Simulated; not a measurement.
Method: DFT PBE, scalar-relativistic, plane waves, PAW. Settings: cutoff 420 eV, Γ-centred meshes spaced at most about 0.3 Å⁻¹, and about 0.25 Å⁻¹ or finer for metals (2π included), Gaussian smearing. No spin polarisation in the final relaxations.

These are static total energies at zero pressure.

Two forms of SiPbI2 were relaxed alike.

A.

Space group P6/mmm (No. 191). a = 3.642 Å, b = 3.642 Å, c = 11.970 Å, α = 90.00°, β = 90.00°, γ = 120.00°
```tsv
atom	site	symmetry	x	y	z
Si	1b	6/mmm	0.0000	0.0000	0.5000
Pb	1a	6/mmm	0.0000	0.0000	0.0000
I	2e	6mm	0.0000	0.0000	0.2663
```

B.

Space group P4/mmm (No. 123). a = 6.260 Å, b = 6.260 Å, c = 3.645 Å, α = 90.00°, β = 90.00°, γ = 90.00°
```tsv
atom	site	symmetry	x	y	z
Si	1d	4/mmm	0.5000	0.5000	0.5000
Pb	1a	4/mmm	0.0000	0.0000	0.0000
I	2f	mmm.	0.0000	0.5000	0.0000
```

Problem. Which form is favoured at zero pressure, and by what margin per atom?

Solution. A is lower, by 60 meV/atom. A has space group P6/mmm (No. 191), 34.4 Å³/atom and no gap on its mesh; B has space group P4/mmm (No. 123), 35.7 Å³/atom and no gap. Counting I atoms around Pb and Si (those within 1.25 times the shortest such distance or 1.15 times the sum of covalent radii, 1.27 where that leaves under three; the shortest distance is added where it exceeds 1.18 times the sum of covalent radii), A has Si 2, Pb 2 and B has Si 8 from 3.6 Å, Pb 4. The denser one is the lower, and pressure would at first widen the difference. Even the lower one lies +0.41 eV/atom against the reference forms of the elements (uncorrected), so neither is stable at this level. In A, around Si lie 2 I at 2.80 Å; Pb is surrounded by 2 I at 3.19 Å and 6 Pb at 3.64 Å; around I lie 1 Si at 2.80 Å, 1 Pb at 3.19 Å and 6 I at 3.64 Å. In B, around Si lie 8 I at 3.62 Å and 2 Si at 3.65 Å (long against covalent radii, as for large ions); Pb is surrounded by 4 I at 3.13 Å and 2 Pb at 3.65 Å; around I lie 2 Pb at 3.13 Å, 4 Si at 3.62 Å and 2 I at 3.65 Å. Both come from invented guesses. A third cell relaxed alike, in R-3m, lies 203 meV/atom below the lower of the two.

These runs have no spin–orbit coupling, which can matter for I and Pb. Cells relaxed within their symmetry can be saddle points.

Cost: 3 of the runs behind this (PBE cell relaxation; inputs of 4 atoms) needed 1.9 to 3 min of wall time each, on one thread of Intel Xeon Platinum 8259CL (Skylake/Cascade Lake). Launch command: `dft run input.yaml --threads 1 --pin off --max-ram 2560MiB --backend cpu --events-out ev --progress --plain --runs-dir out`. The hosts were shared with other jobs. The program was a development build.
